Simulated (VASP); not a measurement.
# A VASP 6.6.1 single-point calculation on BeSe

INCAR

```
ISIF = 2
LASPH = .TRUE.
ISMEAR = 0
METAGGA = M06L
ALGO = Normal
NSW = 0
ENCUT = 520
LREAL = .FALSE.
NBANDS = 11
EDIFF = 1E-7
IBRION = -1
PREC = Accurate
SIGMA = 0.01
LCHARG = .FALSE.
NELM = 120
LWAVE = .FALSE.
```

KPOINTS

```
KPOINTS created by Atomic Simulation Environment
0
Gamma
8 8 8
0 0 0
```

POSCAR

```
Be Se
 1.0000000000000000
    -0.0000000000000000    2.5810353740689878    2.5810353740689878
     2.5810353740689878    0.0000000000000000    2.5810353740689878
     2.5810353740689878    2.5810353740689878    0.0000000000000000
 Be  Se
   1   1
Cartesian
  0.0000000000000000  0.0000000000000000  0.0000000000000000
  1.2905176870344939  1.2905176870344939  1.2905176870344939
```

The recommended PBE PAW datasets give the neutral cell 8 valence electrons.

Command

```
mpirun -np 1 vasp_std
```

Problem. Predict the outcome of this run.

Solution. It converged. Results: gap between bands v and c on the k mesh 2.78 eV; least direct gap on the k mesh 4.77 eV; pressure 1.3 GPa. Band v is the last that the valence electrons fill when counted band by band, and c is the next.

OSZICAR

```
N       E                     dE             d eps       ncg     rms          rms(c)
DAV:   1     0.139688277105E+06    0.13969E+06   -0.16058E+07   674   0.165E+07
DAV:   2     0.464462079424E+05   -0.93242E+05   -0.91999E+05  1276   0.220E+06
DAV:   3     0.255650454624E+05   -0.20881E+05   -0.20539E+05  1276   0.738E+05
DAV:   4     0.161086669130E+05   -0.94564E+04   -0.93503E+04  1276   0.613E+05
DAV:   5     0.991763201703E+04   -0.61910E+04   -0.61035E+04  1276   0.399E+05    0.112E+02
DAV:   6     0.922538472943E+01   -0.99084E+04   -0.27994E+03   638   0.499E+02    0.459E+01
DAV:   7    -0.208678701789E+02   -0.30093E+02   -0.26875E+02   824   0.112E+02    0.610E+01
DAV:   8    -0.199169034109E+02    0.95097E+00   -0.11525E+01   853   0.245E+01    0.435E+01
DAV:   9    -0.191195105721E+02    0.79739E+00   -0.40651E-01   746   0.339E+00    0.350E+01
DAV:  10    -0.177521767556E+02    0.13673E+01   -0.16286E+00   731   0.722E+00    0.145E+01
...
DAV:  18    -0.179258211139E+02    0.46697E-03   -0.15738E-03   638   0.521E-01    0.782E-02
DAV:  19    -0.179258425680E+02   -0.21454E-04   -0.11933E-04   671   0.141E-01    0.598E-02
DAV:  20    -0.179258676876E+02   -0.25120E-04   -0.24368E-04   644   0.223E-01    0.619E-03
DAV:  21    -0.179258789661E+02   -0.11278E-04   -0.30033E-05   704   0.764E-02    0.136E-02
DAV:  22    -0.179258841995E+02   -0.52334E-05   -0.26019E-05   638   0.740E-02    0.119E-02
DAV:  23    -0.179258936633E+02   -0.94639E-05   -0.93664E-05   638   0.140E-01    0.154E-02
DAV:  24    -0.179258930865E+02    0.57680E-06   -0.10319E-05   677   0.463E-02    0.135E-02
DAV:  25    -0.179258902701E+02    0.28165E-05   -0.44740E-06   638   0.288E-02    0.654E-04
DAV:  26    -0.179258902520E+02    0.18040E-07   -0.64533E-07   746   0.113E-02
   1 F= -.17925890E+02 E0= -.17925890E+02  d E =-.760844E-24
```

Standard output (part)

```
POSCAR found type information on POSCAR BeSe
 POSCAR found :  2 types and       2 ions
 LDA part: xc-table for (None), standard interpolation
 POSCAR, INCAR and KPOINTS ok, starting setup
 WAVECAR not read
 entering main loop
```

On sound settings r²SCAN gives a gap of 3.12 eV on its mesh and a pressure of 0.3 GPa for the intended cell.

Cost: the VASP run behind this (2 atoms in its input) took 81 s (wall time) on one MPI rank of Intel Xeon Platinum 8488C. The host was shared with other jobs, which can slow a run.
